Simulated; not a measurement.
## Mg started on a Be site and Mg started on a Be site, 8.38 Å apart at the start in zincblende BeS, 64 atoms, charge 0

Method: DFT, r2SCAN, PAW, plane waves.

Input file:

```yaml
crystal:
  lattice:
    - [9.675994, 0.000000, 0.000000]
    - [0.000000, 9.675994, 0.000000]
    - [0.000000, 0.000000, 9.675994]
  atoms:
    - { symbol: Mg, position: [0.000112, 0.999631, 0.999808] }
    - { symbol: Mg, position: [0.499929, 0.499986, 0.499760] }
    - { symbol: Be, position: [0.999620, 0.999528, 0.499795] }
    - { symbol: Be, position: [0.999688, 0.499547, 0.999608] }
    - { symbol: Be, position: [0.999694, 0.499550, 0.499589] }
    - { symbol: Be, position: [0.499798, 0.999472, 0.999619] }
    - { symbol: Be, position: [0.499721, 0.999584, 0.499650] }
    - { symbol: Be, position: [0.499700, 0.499486, 0.999653] }
    - { symbol: Be, position: [0.253642, 0.253347, 0.000729] }
    - { symbol: Be, position: [0.245805, 0.245606, 0.500692] }
    - { symbol: Be, position: [0.253663, 0.745661, 0.998817] }
    - { symbol: Be, position: [0.245937, 0.753408, 0.498780] }
    - { symbol: Be, position: [0.745854, 0.253295, 0.998745] }
    - { symbol: Be, position: [0.753486, 0.245679, 0.498749] }
    - { symbol: Be, position: [0.745846, 0.745615, 0.000633] }
    - { symbol: Be, position: [0.753580, 0.753425, 0.500753] }
    - { symbol: Be, position: [0.253679, 0.000700, 0.253627] }
    - { symbol: Be, position: [0.253685, 0.998548, 0.745848] }
    - { symbol: Be, position: [0.245716, 0.500356, 0.245740] }
    - { symbol: Be, position: [0.245938, 0.498478, 0.753503] }
    - { symbol: Be, position: [0.745849, 0.998545, 0.253504] }
    - { symbol: Be, position: [0.745867, 0.000442, 0.745814] }
    - { symbol: Be, position: [0.753581, 0.498618, 0.245783] }
    - { symbol: Be, position: [0.753608, 0.500529, 0.753594] }
    - { symbol: Be, position: [0.000689, 0.253365, 0.253629] }
    - { symbol: Be, position: [0.998710, 0.253396, 0.745783] }
    - { symbol: Be, position: [0.998859, 0.745872, 0.253650] }
    - { symbol: Be, position: [0.000690, 0.745586, 0.745712] }
    - { symbol: Be, position: [0.500642, 0.245699, 0.245792] }
    - { symbol: Be, position: [0.498811, 0.245698, 0.753466] }
    - { symbol: Be, position: [0.498754, 0.753434, 0.245850] }
    - { symbol: Be, position: [0.500834, 0.753403, 0.753591] }
    - { symbol: S, position: [0.139259, 0.139058, 0.139229] }
    - { symbol: S, position: [0.122621, 0.122426, 0.625628] }
    - { symbol: S, position: [0.122610, 0.625489, 0.122558] }
    - { symbol: S, position: [0.125654, 0.622385, 0.622508] }
    - { symbol: S, position: [0.625623, 0.122400, 0.122548] }
    - { symbol: S, position: [0.622620, 0.125437, 0.622580] }
    - { symbol: S, position: [0.622605, 0.622423, 0.125620] }
    - { symbol: S, position: [0.639297, 0.639086, 0.639243] }
    - { symbol: S, position: [0.377290, 0.377059, 0.125549] }
    - { symbol: S, position: [0.361090, 0.360836, 0.638641] }
    - { symbol: S, position: [0.374524, 0.877191, 0.122612] }
    - { symbol: S, position: [0.377401, 0.874309, 0.622577] }
    - { symbol: S, position: [0.877302, 0.374345, 0.122634] }
    - { symbol: S, position: [0.874496, 0.377086, 0.622631] }
    - { symbol: S, position: [0.860930, 0.860816, 0.138695] }
    - { symbol: S, position: [0.877289, 0.877096, 0.625579] }
    - { symbol: S, position: [0.377310, 0.125459, 0.377248] }
    - { symbol: S, position: [0.374547, 0.122495, 0.877215] }
    - { symbol: S, position: [0.360872, 0.638675, 0.360791] }
    - { symbol: S, position: [0.377385, 0.622478, 0.874467] }
    - { symbol: S, position: [0.877263, 0.122449, 0.374488] }
    - { symbol: S, position: [0.861000, 0.138560, 0.860954] }
    - { symbol: S, position: [0.874491, 0.622528, 0.377277] }
    - { symbol: S, position: [0.877258, 0.625448, 0.877185] }
    - { symbol: S, position: [0.125612, 0.377061, 0.377227] }
    - { symbol: S, position: [0.122766, 0.374329, 0.877225] }
    - { symbol: S, position: [0.122696, 0.877177, 0.374520] }
    - { symbol: S, position: [0.138864, 0.860718, 0.860796] }
    - { symbol: S, position: [0.638789, 0.360783, 0.360987] }
    - { symbol: S, position: [0.622719, 0.377056, 0.874446] }
    - { symbol: S, position: [0.622657, 0.874307, 0.377282] }
    - { symbol: S, position: [0.625667, 0.877079, 0.877217] }
  symmetry: { detect: false }
kpoints:
  mp_grid: { grid: [1, 1, 1], shift: [0.25, 0.25, 0.25] }
hamiltonian:
  xc: r2scan
scf:
  occupations: { method: fermi_dirac, width: 0.01 }
output:
  forces: true
  eigenvalues: true
  populations: true
  eigenstates: { kpoints: [[0.25, 0.25, 0.25]], e_range: [-6.0, 6.0], localisation: true }
```

Command:

```sh
dft run in.yaml --threads 8 --pin off --max-ram 13300MiB --runs-dir r --events-out ev --progress --plain
```

The program printed, less machine lines and repeats, with […] for rows cut from tables:

```
Pseudopotentials: kind: paw
Functional definition: r2SCAN
  parameter k0 = 0.174
  parameter k1 = 0.065
  parameter a1 = 4.9479
  exchange = r2scan_x(k0 = k0, k1 = k1, a1 = a1)
  correlation = r2scan_c
Crystal: 64 atoms, lattice volume = 905.914 Å³
Basis set: ecut = 500 eV, 22983 PW (Γ), exchange–correlation on 288×288×288 points (64 copies of the dense FFT grid, shifted against one another)
Bands: 200, of which v1, the nominal top of the filled ones, is band 136 counted from 1 (135 counted from 0)
Symmetry: 1 space group operations
k-points: 1
Non-local potential: Mg, projectors of the file, l = 0: 3, l = 1: 2, l = 2: 1
Non-local potential: Be, projectors of the file, l = 0: 2, l = 1: 2, l = 2: 1
Non-local potential: S, projectors of the file, l = 0: 2, l = 1: 2, l = 2: 2
PAW form: soft (Blöchl's): semilocal exchange-correlation on the pseudo side does not see the compensation charge
PAW frozen core: Mg, regenerated for the run's functional (the file was generated under x = pbe(κ = 0.804, μ = 0.2195149727645171), c = pbe(β = 0.06672455060314922))
PAW frozen core: Be, regenerated for the run's functional (the file was generated under x = pbe(κ = 0.804, μ = 0.2195149727645171), c = pbe(β = 0.06672455060314922))
PAW frozen core: S, regenerated for the run's functional (the file was generated under x = pbe(κ = 0.804, μ = 0.2195149727645171), c = pbe(β = 0.06672455060314922))
PAW one-centre angular grid: Mg, 302 points (default); XC on 224 Gauss nodes
PAW one-centre angular grid: Be, 302 points (default); XC on 255 of its mesh's 2635 points in the sphere
PAW one-centre angular grid: S, 302 points (default); XC on 160 Gauss nodes
Initial density: superposition of atomic densities (neutral atoms: chi_scale 0, normalization atom), corrected by the library's trained network
Initial wavefunctions: pseudopotential atomic-orbital guess
Functional: x = r2scan, c = r2scan; τ floored in thin density (d = 2e-4 eV/Å³)
SCF iter   1: F=—  HF=-35714.430133 eV  |F-HF|=—  |Δ(HF+E_count)|=         —  Δρ=5.05e-3  dr2=1.74e-1  dr2_τ=1.00e0  ethr=1.77e-3  ⟨swp⟩=8.0  Hψ=1033  notcnv=0  defer=34
preconditioner: auto → Resta (q_TF=auto, 2.233 Å⁻¹)  ε∞=3.7  [insulator: Δε(μ)=4.230 eV  Ē_g=11.951 eV  σ=0.010 eV  W_gap=1.00  n_scr=170 (ndim 8)  ℏωp=19.7 eV  f_vac=0.000  D(μ)=0.00/eV (n_scr^D=0)  ε∞_Penn≈3.7]
SCF iter   2: F=—  HF=-35716.781467 eV  |F-HF|=—  |Δ(HF+E_count)|=    2.35e0  Δρ=3.70e-3  dr2=1.12e-1  dr2_τ=1.39e-3  ethr=6.38e-5  ⟨swp⟩=3.0  Hψ=378  notcnv=0  defer=58
SCF iter   3: F=—  HF=-35716.791542 eV  |F-HF|=—  |Δ(HF+E_count)|=   1.01e-2  Δρ=1.01e-3  dr2=1.17e-2  dr2_τ=2.44e-3  ethr=4.12e-5  ⟨swp⟩=2.0  Hψ=272  notcnv=0  defer=58
SCF iter   4: F=—  HF=-35716.793053 eV  |F-HF|=—  |Δ(HF+E_count)|=   1.51e-3  Δρ=4.12e-4  dr2=1.93e-3  dr2_τ=7.64e-5  ethr=4.30e-6  ⟨swp⟩=3.0  Hψ=284  notcnv=0  defer=58
SCF iter   5: F=—  HF=-35716.793454 eV  |F-HF|=—  |Δ(HF+E_count)|=   4.01e-4  Δρ=6.60e-5  dr2=5.03e-5  dr2_τ=1.66e-6  ethr=7.10e-7  ⟨swp⟩=2.0  Hψ=270  notcnv=0  defer=58
SCF iter   6: F=—  HF=-35716.793829 eV  |F-HF|=—  |Δ(HF+E_count)|=   3.75e-4  Δρ=8.22e-6  dr2=6.09e-7  dr2_τ=2.53e-8  ethr=1.85e-8  ⟨swp⟩=2.0  Hψ=266  notcnv=0  defer=58
SCF iter   7: F=-35716.793829 eV  HF=-35716.793829 eV  |F-HF|=1.06e-8  |Δ(HF+E_count)|=   3.60e-7  Δρ=1.46e-6  dr2=1.97e-8  dr2_τ=6.95e-10  ethr=3.68e-11  ⟨swp⟩=14.0  Hψ=1264  notcnv=0
SCF 1 converged in 7 iterations: F = -35716.793829 eV  dr2 = 1.97e-8
  greatest PAW one-centre occupation: 1.000 electrons in one spin orbital (limit 2), on the Mg atom at site 1 (counted from 0), in its partial waves of l = 0
NSCF: frozen V_eff on 1 k-points
SCF converged after 7 iterations
Free energy (F): -35716.793829 eV
Harris-Foulkes:  -35716.793829 eV  (|F-HF|=1.06e-8)
Internal energy: -35716.793829 eV  (E = F + TS)
E sigma→0 (E₀):  -35716.793829 eV
Fermi energy:    7.420728 eV
--- Per-component energies (eV) ---
  E_band       = -704.248877
  E_kinetic    = 4250.168213
  E_local      = -7329.963061  (includes V_loc(G=0)·N_el)
  E_nonlocal   = 1222.274658
  E_hartree    = 2542.536020
  E_xc         = -3593.963600
  E_vxc        = -3818.006590  (∫ρ·V_xc dr)
  E_paw        = -21925.094621  (= ΣΔE_a)
  E_vpaw       = -287.645800  (= ΣTr[D̂ρ^β])
  E_aug_tail   = 0.000019  (compensation charges beyond the density's cutoff)
  E_vtau       = 173.846844  (kinetic-family band-sum trace: ∫τ·v_τ [+ j·A + Jᵃ·Aᵃ] dr)
  E_ewald      = -10878.825694
  E_core_change = -3.925764  (= ΣΔE_core)
  E_smearing   = -0.000000  (= −TS)
  E_closure    = 0.000000  (closes the sum)
  Σ components = -35716.793829   (vs F -35716.793829, Δ=0.00e0)
--- Forces (eV/Å), atoms counted from 1 ---
  atom   1  Mg     0.00017739     0.01120746     0.01040701
  atom   2  Mg     0.00756825     0.00154032     0.00903726
  atom   3  Be     0.00920534     0.00250913     0.00122597
  atom   4  Be     0.00491265     0.01035692     0.00208756
  atom   5  Be     0.01023383    -0.00347719     0.00516535
  atom   6  Be     0.00514263     0.00565904     0.00013004
  atom   7  Be     0.00295991     0.00723256     0.00035157
  atom   8  Be     0.00613781     0.00063457     0.01101103
  atom   9  Be    -0.00123392     0.00387402     0.01016174
  atom  10  Be     0.00896103     0.00997248     0.01038372
  atom  11  Be    -0.00508271     0.00800446    -0.02282341
  atom  12  Be     0.00137781    -0.00180089    -0.01889327
  atom  13  Be     0.01027538     0.00369308    -0.01348131
  atom  14  Be     0.00543018     0.00487829    -0.01363148
  atom  15  Be     0.00444008     0.00571825     0.01402819
  atom  16  Be     0.00352600     0.00152795     0.01068487
  atom  17  Be    -0.00405255     0.00454562    -0.00269907
  atom  18  Be    -0.00457923    -0.01134366     0.00055615
  atom  19  Be     0.01189192     0.02306120     0.00494586
  atom  20  Be     0.00685709    -0.00452441    -0.00274986
  atom  21  Be     0.00605167    -0.01098951     0.00000763
  atom  22  Be     0.00519173     0.01829215     0.00422257
  atom  23  Be    -0.00170784    -0.01648193     0.01211336
  atom  24  Be     0.00132846     0.01306124    -0.00272422
  atom  25  Be     0.01567172     0.00336922    -0.00453465
  atom  26  Be    -0.00683990    -0.00176309     0.01233001
  atom  27  Be    -0.02152627    -0.00382070    -0.00999833
  atom  28  Be     0.01487642     0.00691428     0.00682662
  atom  29  Be     0.01969841     0.00233697     0.00549216
  atom  30  Be    -0.01478229     0.00656409     0.00079290
  atom  31  Be    -0.01308094    -0.00149365     0.00146356
  atom  32  Be     0.01001240     0.00205989    -0.00126061
  atom  33  S     -0.10160834    -0.09763588    -0.09884167
  atom  34  S      0.00062900    -0.00207900    -0.00793331
  atom  35  S     -0.00487977    -0.01092405     0.00213282
  atom  36  S     -0.00645643    -0.00142761     0.00398699
  atom  37  S     -0.01124913     0.00291040     0.00616233
  atom  38  S      0.00203727    -0.01281494     0.00149987
  atom  39  S     -0.00212812     0.00043169    -0.01337328
  atom  40  S     -0.09953823    -0.10244582    -0.09886275
  atom  41  S     -0.00033774     0.00415542    -0.01295042
  atom  42  S      0.08409050     0.08508437    -0.08837498
  atom  43  S     -0.00010429    -0.00469851     0.00297561
  atom  44  S     -0.00600662    -0.00082985     0.00687148
  atom  45  S     -0.00261841    -0.00619759    -0.00216333
  atom  46  S     -0.00132332     0.00202873    -0.00448498
  atom  47  S      0.09743872     0.08509853    -0.08515408
  atom  48  S     -0.00098889    -0.00196241    -0.01128953
  atom  49  S      0.00106245    -0.01050191     0.00470138
  atom  50  S      0.00135587    -0.00220886    -0.00084623
  atom  51  S      0.08546358    -0.09446485     0.08981344
  atom  52  S     -0.00933262    -0.00028218    -0.00248551
  atom  53  S     -0.00576799     0.00135684     0.00004579
  atom  54  S      0.08990224    -0.08998611     0.08791761
  atom  55  S      0.00079549     0.00301032    -0.00823706
  atom  56  S      0.00581160    -0.01664681     0.00499717
  atom  57  S     -0.01743904    -0.00071295     0.00469309
  atom  58  S     -0.00951265    -0.00584637     0.00049724
  atom  59  S      0.00286991     0.00257972     0.00288599
  atom  60  S     -0.08413066     0.08013098     0.09471445
  atom  61  S     -0.09065504     0.09269962     0.07855156
  atom  62  S     -0.00363272    -0.00021150     0.00246164
  atom  63  S      0.00182829     0.00075633    -0.00482004
  atom  64  S     -0.01451386     0.00044161     0.00439012
  max |Σ_I F_I| component: 1.25e-4 eV/Å
--- Band table (eV) ---
  k-point 0: bands = ["-71.2266", "-71.2264", "-36.3399", "-36.3397", "-36.3380", "-36.3379", "-36.3377", "-36.3375", "-8.7738", "-8.3402", "-8.3401", "-8.2250", "-7.9277", "-7.9276", "-7.8267", "-7.5957", "-7.5328", "-7.5327", "-7.3760", "-7.3098", "-7.3096", "-7.2454", "-7.2057", "-7.2055", "-7.1564", "-7.1561", "-7.1468", "-7.1236", "-6.9381", "-6.9380", "-6.7890", "-6.7519", "-6.7517", "-6.739 …
--- Löwdin populations: 64 sites ---
  site symbol       q [e]
     0     Mg      8.5454
     1     Mg      8.5454
     2     Be      0.5818
     3     Be      0.5819
     4     Be      0.5818
     5     Be      0.5818
     6     Be      0.5818
     7     Be      0.5818
     8     Be      0.5830
     9     Be      0.5828
    10     Be      0.5840
    11     Be      0.5840
    12     Be      0.5840
    13     Be      0.5840
    14     Be      0.5828
    15     Be      0.5830
    16     Be      0.5830
    17     Be      0.5840
    18     Be      0.5828
    19     Be      0.5840
    20     Be      0.5840
    21     Be      0.5828
    22     Be      0.5840
    23     Be      0.5830
    24     Be      0.5830
    25     Be      0.5840
    26     Be      0.5841
    27     Be      0.5828
    28     Be      0.5829
    29     Be      0.5840
    30     Be      0.5840
    31     Be      0.5830
    32      S      7.1873
    33      S      7.1137
    34      S      7.1137
    35      S      7.1137
    36      S      7.1137
    37      S      7.1136
    38      S      7.1137
    39      S      7.1873
    40      S      7.1132
    41      S      7.1874
    42      S      7.1135
    43      S      7.1135
    44      S      7.1135
    45      S      7.1135
    46      S      7.1874
    47      S      7.1132
    48      S      7.1132
    49      S      7.1135
    50      S      7.1875
    51      S      7.1135
    52      S      7.1134
    53      S      7.1874
    54      S      7.1135
    55      S      7.1132
    56      S      7.1132
    57      S      7.1135
    58      S      7.1135
    59      S      7.1875
    60      S      7.1874
    61      S      7.1135
    62      S      7.1135
    63      S      7.1132
  spilling = 0.033799 (of n_electrons = 272.000000)
```

Absolute energies hang on the potentials; compare differences alone.

The atoms are those of an earlier PBEsol relaxation. One k point and one spin start were run, so the state needn't be the lowest, and an added charge can sit in a band of the host.

Time: 32 s of wall time on 8 threads of a Neoverse-V1 processor, on a host shared with other runs; peak host memory 2.7 GiB.
